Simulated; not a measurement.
Input and command of a plane-wave DFT calculation:

```yaml
crystal:
  lattice:
    - [4.3001367495, 2.4826851098, 5.08618523]
    - [-4.3001367495, 2.4826851098, 5.08618523]
    - [0.0, -4.9653702197, 5.08618523]
  atoms:
    - { symbol: Cs, position: [0.5, 0.5, 0.5] }
    - { symbol: Cs, position: [0.0, 0.0, 0.0] }
    - { symbol: Sb, position: [0.9408121616, 0.5591878384, 0.75] }
    - { symbol: Sb, position: [0.75, 0.9408121616, 0.5591878384] }
    - { symbol: Sb, position: [0.5591878384, 0.75, 0.9408121616] }
    - { symbol: Sb, position: [0.0591878384, 0.4408121616, 0.25] }
    - { symbol: Sb, position: [0.25, 0.0591878384, 0.4408121616] }
    - { symbol: Sb, position: [0.4408121616, 0.25, 0.0591878384] }
basis:
  ecutwfc: 420
kpoints:
  mp_grid: { grid: [6, 6, 6] }
hamiltonian:
  xc: pbe
scf:
  occupations: { method: gaussian, width: 0.01 }
output:
  forces: true
  stress: true
  eigenvalues: true
  write_density: true
  write_potential: true
  elf: true
  volumetric_format: npy
relax:
  adjacent_minimum: "off"
  f_tol: 0.01
  max_steps: 80
  cell: { stress_tol: 0.05 }
```

```bash
dft run input.yaml --threads 1 --pin off --max-ram 2560MiB --backend cpu --events-out ev --progress --plain --runs-dir out
```

Processor: Arm Neoverse V2, 1 thread, on a host shared with other jobs.

Task: How long does it run, and how much memory does it take?

Result: About 2.9 min on 1 thread of Arm Neoverse V2, with other jobs on the host, peak memory 0.82 GiB. It solves 65 bands at 32 k points (the mesh reduced by the symmetry that the task leaves, which can be less than the crystal's) with about 6497 plane waves (on the last cell), in 22 SCF iterations over 4 ionic steps.
